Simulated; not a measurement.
Be and Cd on the sites of zinc blende: ordering energies of Be3CdSe4

Method: DFT PBE, scalar-relativistic, plane waves, PAW. All cells share a 420 eV cutoff and Γ-centred k meshes spaced about 0.3 Å⁻¹ or finer (0.25 for metals, 2π included). No spin polarisation.

All energies are static (0 K, no zero-point motion). Each row is a relaxed arrangement of Be and Cd on shared sites of the zinc blende type. The column n gives the unlike atoms among the 12 nearest shared sites, averaged over those sites; energies count from the lowest row.

```
row      space group    source  atoms  n (of 12)  V (Å³/atom)  gap on mesh (eV)  ΔE (meV/atom)
  1  P-4m2 (No. 115)  invented      8       4.00        20.00              2.17            0.0
  2  P-43m (No. 215)  invented      8       6.00        20.18              2.61           33.7
  3  I-42m (No. 121)  invented      8       6.00        19.97              2.61              ?
```

The cell of row 3:

```cif
data_structure
_symmetry_space_group_name_H-M 'I-42m'
_symmetry_Int_Tables_number 121
_cell_length_a 5.4559
_cell_length_b 5.4559
_cell_length_c 10.7345
_cell_angle_alpha 90.000
_cell_angle_beta 90.000
_cell_angle_gamma 90.000
_cell_volume 319.53
loop_
_atom_site_label
_atom_site_type_symbol
_atom_site_symmetry_multiplicity
_atom_site_Wyckoff_symbol
_atom_site_fract_x
_atom_site_fract_y
_atom_site_fract_z
_atom_site_occupancy
Be1 Be 2 b 0.50000 0.50000 0.00000 1
Be2 Be 4 d 0.00000 0.50000 0.25000 1
Cd1 Cd 2 a 0.00000 0.00000 0.00000 1
Se1 Se 8 i 0.72106 0.27894 0.13693 1
```

Question: Estimate the missing energy, and say where the row ranks.

Answer: 0.6 meV/atom, level, within the noise, with row 1 and below row 2. The count n alone doesn't order these rows. Rows 2 and 3 share n and still differ by 33.1 meV/atom, so farther pairs, strain or a change of electronic state count too. Row 3: Around Be on a site of symmetry -42m lie 4 Se at 2.25 Å; Be on a site of symmetry -4 has 4 Se at 2.29 Å; Cd is surrounded by 4 Se at 2.61 Å; Se has 3 Be at 2.25–2.29 Å and 1 Cd at 2.61 Å.

Kohn–Sham gaps at this level usually fall short of measured ones. The lowest form computed is outside the table: Pmn2_1, 13 meV/atom below the lowest row. Only small cells were tried; in real samples the shared sites are often disordered. Some candidate types were left out of the draw beforehand, so a known form may be missing.

Time and hardware: 8 of the runs behind this (PBE cell relaxation; inputs of 8 to 16 atoms) took 11 s to 4.7 min of wall time each (median 49 s), on one thread of Intel Xeon 6975P-C (Granite Rapids). Launch command: `dft run input.yaml --threads 1 --pin off --max-ram 2560MiB --backend cpu --events-out ev --progress --plain --runs-dir out`. The hosts were shared, so the times are rough. The program was a development build.
